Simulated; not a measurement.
# Trial structures of MoS3: starts and ends

The calculation used DFT PBE, scalar-relativistic, plane waves, PAW. All cells share a 420 eV cutoff and Γ-centred k meshes spaced at most about 0.3 Å⁻¹ (about 0.25 or finer for metals, 2π included). Collinear spin in cells that started with moments and kept them past the coarse steps, no spin elsewhere.

Each guess was relaxed in cell and atoms at zero pressure, within the symmetry of its start. All energies are static (0 K, no zero-point motion). Coordination counts S atoms around Mo (those within 1.25 times the shortest such distance or 1.15 times the sum of covalent radii).

| guess | made from | start group | V start (Å³/atom) | end group | V end (Å³/atom) | coordination at the end | gap on mesh (eV) | largest moment (μB) | E over the lowest end (meV/atom) |
| --- | --- | --- | --- | --- | --- | --- | --- | --- | --- |
| 1 | GaMo3 type | Pm-3n | 18.5 | ? | ? | ? | ? | ? | ? |
| 2 | random cell | P4/mmm | 21.6 | P4/mmm | 24.2 | Mo 4 | 0 | 1.2 | 808 |
| 3 | GaPt3 type | P4/mbm | 20.4 | P4/mbm | 16.5 | Mo 8 | 0 | 1.3 | 712 |
| 4 | random cell | P-62m | 25.1 | P-62m | 29.1 | Mo 6 | 0.05 | - | 0 |
| 5 | AgTe3 type | P4/mmm | 22.3 | P4/mmm | 20.4 | Mo 2 | 0 | - | 795 |

Guess 1 as it starts:

```
CELL_PARAMETERS angstrom
5.29046 0.00000 0.00000
0.00000 5.29046 0.00000
0.00000 0.00000 5.29046
ATOMIC_POSITIONS crystal
Mo 0.00000 0.00000 0.00000
Mo 0.50000 0.50000 0.50000
S 0.25000 0.00000 0.50000
S 0.50000 0.75000 0.00000
S 0.75000 0.00000 0.50000
S 0.50000 0.25000 0.00000
S 0.00000 0.50000 0.75000
S 0.00000 0.50000 0.25000
```

Q: Fill in the missing row: what does this guess relax into, and where does it rank?

A: It ends in space group Pm-3n (No. 223), with a = 4.925 Å, 14.9 Å³/atom and no gap, without spin. It lies 0.71 eV/atom over the lowest end, within the noise of guess 3 and below guess 5. Counting S atoms around Mo, this end has Mo 12 and the lowest (guess 4) has Mo 6.

```
Mo S
1.0
     4.92483    0.00000    0.00000
     0.00000    4.92483    0.00000
     0.00000    0.00000    4.92483
Mo S
2 6
Cartesian
  0.0000 0.0000 0.0000
  2.4624 2.4624 2.4624
  1.2312 0.0000 2.4624
  2.4624 3.6936 0.0000
  3.6936 0.0000 2.4624
  2.4624 1.2312 0.0000
  0.0000 2.4624 3.6936
  0.0000 2.4624 1.2312
```

The zero of energy is the elements' standard structures at the same level; no fitted shifts are applied.

Q: Is the lowest end bound against the elements?

A: Yes: its formation energy is −0.354 eV/atom. Whether it is stable depends on the other phases of the system, which aren't compared here.

The k mesh leaves some 4 meV/atom of noise in the energy of each metallic cell. Weakly bound directions are ill-defined at this level, which has no dispersion term (P-62m, P4/mmm at 20.4 Å³/atom, P4/mmm at 24.2 Å³/atom), and this can change margins and order among such cells. The reference form of S is held partly by dispersion forces, which this level lacks. The magnetic state reached may not be the lowest. Cells relaxed within their symmetry can be saddle points. A lower structure may well exist outside this small set. Some types were kept out of the candidates beforehand, so the set may lack a known form.

Cost: 5 of the runs behind this (PBE cell relaxation; inputs of 4 to 8 atoms) needed 34 s to 5.6 min of wall time each (median 2.8 min), on one thread of Arm Neoverse V1. Launch command: `dft run input.yaml --threads 1 --pin off --max-ram 2560MiB --backend cpu --events-out ev --progress --plain --runs-dir out`. The hosts were shared, and the program was a development build.
